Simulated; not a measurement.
# ZrO2 (Fm-3m): equation of state with a fit

Where is the equilibrium volume of ZrO2 (Fm-3m), and how stiff is it? Wanted for ZrO2 (Fm-3m): an equation of state with a fit.

The COD entry's cell or inner coordinates are ideal or old and differ from later refinements, so a difference from it is no clean test against experiment.

All numbers are computed with the Python package of the program. Level of theory: DFT LDA, plane waves, PAW.

### 1 The structure

It takes space group Fm-3m (No. 225, cubic). The conventional cell has a = 5.070 Å, b = 5.070 Å, c = 5.070 Å, α = 90.00°, β = 90.00°, γ = 90.00°. Zr (site symmetry m-3m) has 8 O at 2.20 Å as nearest neighbours. O (site symmetry -43m) is surrounded by 4 Zr at 2.20 Å.

The script holds or builds the structure itself.

### 2 The script

eos_zro2.py

```python
'''Bulk modulus of ZrO2 from an E(V) curve.'''

import dft as az
from ase.eos import EquationOfState
from ase.units import GPa
import numpy as np

vectors0 = np.array([
    [0.0, 2.535, 2.535],
    [2.535, 0.0, 2.535],
    [2.535, 2.535, 0.0],
])
sites = [
    ('Zr', (0.0, 0.0, 0.0)),
    ('O', (0.25, 0.25, 0.25)),
    ('O', (0.75, 0.75, 0.75)),
]


def crystal_on(cell):
    crystal = az.Crystal(lattice=az.Lattice.of(cell))
    for symbol, position in sites:
        crystal = crystal.atom(symbol, position)
    return crystal

# uniform scaling of the cell
volumes, energies = [], []
for scale in np.linspace(0.94, 1.06, 7):
    cell = vectors0 * scale ** (1 / 3)
    calculation = (
        crystal_on(cell).calculation()
        .pseudopotentials('paw')
        .occupations(az.OccupationsMethod.COLD)
        .functional('lda')
        .mixing('msr1', preconditioner='none')
        .basis(18 * az.Ha)
        .kpoints(6, 6, 6)
    )
    data = calculation.run(threads=1, pin='off').report
    volumes.append(abs(np.linalg.det(cell)) / len(sites))
    energies.append(data['free_energy_ev'] / len(sites))
    print(f'V = {volumes[-1]:8.4f} A^3/atom  F = {energies[-1]:.5f} eV/atom')

eos = EquationOfState(volumes, energies, eos='vinet')
v0, e0, bulk = eos.fit()
print(f'V0 = {v0:.4f} A^3/atom, E0 = {e0:.5f} eV/atom, B = {bulk / GPa:.1f} GPa')
eos.plot('eos.png')
```

### 3 The run

Run with:

```sh
$ python eos_zro2.py
```

Log:

```text
V =  10.2087 A^3/atom  F = -1731.17698 eV/atom
V =  10.4259 A^3/atom  F = -1731.18681 eV/atom
V =  10.6431 A^3/atom  F = -1731.18849 eV/atom
V =  10.8603 A^3/atom  F = -1731.18286 eV/atom
V =  11.0775 A^3/atom  F = -1731.17065 eV/atom
V =  11.2947 A^3/atom  F = -1731.15252 eV/atom
V =  11.5119 A^3/atom  F = -1731.12909 eV/atom
V0 = 10.5816 A^3/atom, E0 = -1731.18880 eV/atom, B = 270.8 GPa
```

Wall time 6 s (1 thread of Arm Neoverse V1, shared host); peak memory 0.26 GiB.

### 4 The engine's runs

From the records of these 7 runs:

```
run  volume (Å³/atom)  energy from run 3 (meV/atom)  SCF cycles  CPU time (s)
  1            10.209                         11.51           6          0.63
  2            10.426                          1.68           6           0.5
  3            10.643                          0.00           6          0.48
  4            10.860                          5.63           6          0.49
  5            11.078                         17.84           6          0.49
  6            11.295                         35.97           6          0.56
  7            11.512                         59.40           6          0.49
```

### 5 Outcome

| quantity | value |
| --- | --- |
| runs compared | 7 |
| range of energy | 59.40 meV/atom |
| lowest point, volume (Å³/atom) | 10.643 |
| equilibrium volume (fit) | 10.58 Å³/atom |
| bulk modulus (fit) | 271 GPa |

A third-order Birch-Murnaghan fit through the 7 points (the script's own form differs a little) has its minimum at 10.58 Å³ an atom, 2.6 % below the typed cell, with a bulk modulus of 271 GPa and dB/dP = 4.2. From that minimum the energy rises by 11.8 meV an atom on the compressed side and 59.7 meV on the expanded side. Notes:
- No spin polarisation was allowed.
- Of the deposited cell: the entry's cell lengths or inner coordinates differ somewhat from later room-temperature determinations.
